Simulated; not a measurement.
# YPb3 (AuCu3 type): other levels of theory at one geometry

One table from this session's results is given with a row withheld; the runs are named, their logs left out.

Program: an electronic-structure code. Level of theory: DFT at several levels, plane waves, PAW. These are calculated values, not measurements.

1 further run of the same task is left out (it didn't finish).

### The structure to begin with

The structure is cubic, space group Pm-3m (No. 221). The conventional cell has a = 4.899 Å, b = 4.899 Å, c = 4.899 Å, α = 90.00°, β = 90.00°, γ = 90.00°. Y (site symmetry m-3m) has 12 Pb at 3.46 Å as nearest neighbours. Pb (site symmetry 4/mmm) is surrounded by 4 Y at 3.46 Å and 8 Pb at 3.46 Å.

Coordinates:

```cif
data_structure
_symmetry_space_group_name_H-M 'P 1'
_symmetry_Int_Tables_number 1
_cell_length_a 4.8986
_cell_length_b 4.8986
_cell_length_c 4.8986
_cell_angle_alpha 90.000
_cell_angle_beta 90.000
_cell_angle_gamma 90.000
_cell_volume 117.55
loop_
_atom_site_label
_atom_site_type_symbol
_atom_site_fract_x
_atom_site_fract_y
_atom_site_fract_z
_atom_site_occupancy
Y1 Y 0.00000 0.00000 0.00000 1
Pb1 Pb 0.00000 0.50000 0.50000 1
Pb2 Pb 0.50000 0.50000 0.00000 1
Pb3 Pb 0.50000 0.00000 0.50000 1
```

An earlier run at PBE left this cell at 29.388 Å³/atom and 0.00 GPa (8×8×8 mesh), metallic.

Levels to run: PBE+SOC; r²SCAN; PBEsol; LDA. Hardware: 2 threads of Arm Neoverse V2, shared host.

The first run:

Contents of input.yaml:

```yaml
crystal:
  lattice:
    - [4.8986347444, 0.0, 0.0]
    - [0.0, 4.8986347444, 0.0]
    - [0.0, 0.0, 4.8986347444]
  atoms:
    - { symbol: "Y", position: [0.0, 0.0, 0.0] }
    - { symbol: Pb, position: [0.0, 0.5, 0.5] }
    - { symbol: Pb, position: [0.5, 0.5, 0.0] }
    - { symbol: Pb, position: [0.5, 0.0, 0.5] }
basis:
  ecutwfc: 420
  ecutrho_ratio: 4
kpoints:
  mp_grid: { grid: [8, 8, 8] }
hamiltonian:
  xc: pbe
scf:
  occupations: { method: gaussian, width: 0.05 }
output:
  forces: true
  stress: true
  eigenvalues: true
  populations: true
  dos: { projected: true, de: 0.02 }
  write_density: true
  write_potential: true
  elf: true
  volumetric_format: npy
magnetization:
  noncollinear: true
  spin_orbit: true
```

The run is started by

```console
> dft run input.yaml --threads 2 --pin off --max-ram 2662MiB --backend cpu --events-out ev --progress --plain --runs-dir out
```

Steps of the session up to this table: PBE+SOC; r²SCAN; PBEsol; LDA.

One of the session's tables, all rows but one given; the rest of the session is left out.

| level | pressure (GPa) |
| --- | --- |
| PBE | 0.0 |
| LDA | -4.5 |
| PBEsol | -2.8 |
| PBE+SOC | -0.1 |
| r²SCAN | ? |

**Question.** Estimate the row for r²SCAN.

**Answer.** pressure (GPa): -1.2. In the column «pressure (GPa)» it lies between PBEsol (-2.8) and PBE+SOC (-0.1).

The pressure runs from -4.5 GPa (LDA) to 0.0 GPa (PBE); a negative pressure means that level wants a smaller cell, a positive one a larger cell. Total energies of different levels have different zeros and can't be compared.

Wall times with 4 atoms in the input: LDA single point, 4.4 s; PBEsol single point, 4.5 s; r2SCAN single point, 11 s; PBE single point, 29 s; PBE single point with spin-orbit coupling, 42 s. They ran on 2 threads of Arm Neoverse V2. The times give a sense of scale, and aren't a controlled comparison. The machines were shared, so the times are rough. The program was a development build.
